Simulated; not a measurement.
# SrSi (CsCl type): other levels of theory at one geometry

An exercise on one series of results from a longer session: the logs are not shown, and one member is left open.

Computed with an electronic-structure code (DFT at several levels, plane waves, PAW, unless a step's input says otherwise).

2 further runs of the same task are left out: 2 that didn't finish. Runs told in other sessions of the task aren't counted.

### Starting point

Symmetry: Pm-3m, No. 221, cubic system. Conventional cell: a = 3.809 Å, b = 3.809 Å, c = 3.809 Å, α = 90.00°, β = 90.00°, γ = 90.00°. Around Sr (site symmetry m-3m) lie 8 Si at 3.30 Å. Si (site symmetry m-3m) has 8 Sr at 3.30 Å in its first shell of neighbours.

Structure file:

```
CELL_PARAMETERS angstrom
3.80902 0.00000 0.00000
0.00000 3.80902 0.00000
0.00000 0.00000 3.80902
ATOMIC_POSITIONS crystal
Sr 0.00000 0.00000 0.00000
Si 0.50000 0.50000 0.50000
```

An earlier run at PBE left this cell at 27.632 Å³/atom and -0.02 GPa (10×10×10 mesh), metallic.

Levels to run: PBE+SOC; r²SCAN; PBEsol; LDA. Hardware: 2 threads of Arm Neoverse V2, shared host.

The first run:

Contents of input.yaml:

```yaml
crystal:
  lattice:
    - [3.8090239966, 0.0, 0.0]
    - [0.0, 3.8090239966, 0.0]
    - [0.0, 0.0, 3.8090239966]
  atoms:
    - { symbol: Sr, position: [0.0, 0.0, 0.0] }
    - { symbol: Si, position: [0.5, 0.5, 0.5] }
basis:
  ecutwfc: 420
  ecutrho_ratio: 4
kpoints:
  mp_grid: { grid: [10, 10, 10] }
hamiltonian:
  xc: pbe
scf:
  occupations: { method: gaussian, width: 0.05 }
output:
  forces: true
  stress: true
  eigenvalues: true
  populations: true
  dos: { projected: true, de: 0.02 }
  write_density: true
  write_potential: true
  elf: true
  volumetric_format: npy
magnetization:
  noncollinear: true
  spin_orbit: true
```

Started as:

```
$ dft run input.yaml --threads 2 --pin off --max-ram 2662MiB --backend cpu --events-out ev --progress --plain --runs-dir out
```

Steps of the session up to this table: PBE+SOC; r²SCAN; PBEsol; LDA.

One table of the session follows, with a row left open; its other results are not shown here.

| level | pressure (GPa) |
| --- | --- |
| PBE | 0.0 |
| LDA | -3.2 |
| PBEsol | ? |
| PBE+SOC | 0.0 |
| r²SCAN | 0.1 |

Estimate the missing values for PBEsol.

As computed: pressure (GPa): -1.9. In the column «pressure (GPa)» it lies between LDA (-3.2) and PBE (0.0).

The pressure runs from -3.2 GPa (LDA) to 0.1 GPa (r²SCAN); a negative pressure means that level wants a smaller cell, a positive one a larger cell. Total energies of different levels have different zeros and can't be compared.

Wall times with 2 atoms in the input: LDA single point, 1.5 s; PBEsol single point, 1.5 s; r2SCAN single point, 4 s; PBE single point, 7.6 s; PBE single point with spin-orbit coupling, 9.2 s. They ran on 2 threads of Arm Neoverse V2. The times give a sense of scale, and aren't a controlled comparison. The machines were shared with other jobs. The program was a development build.
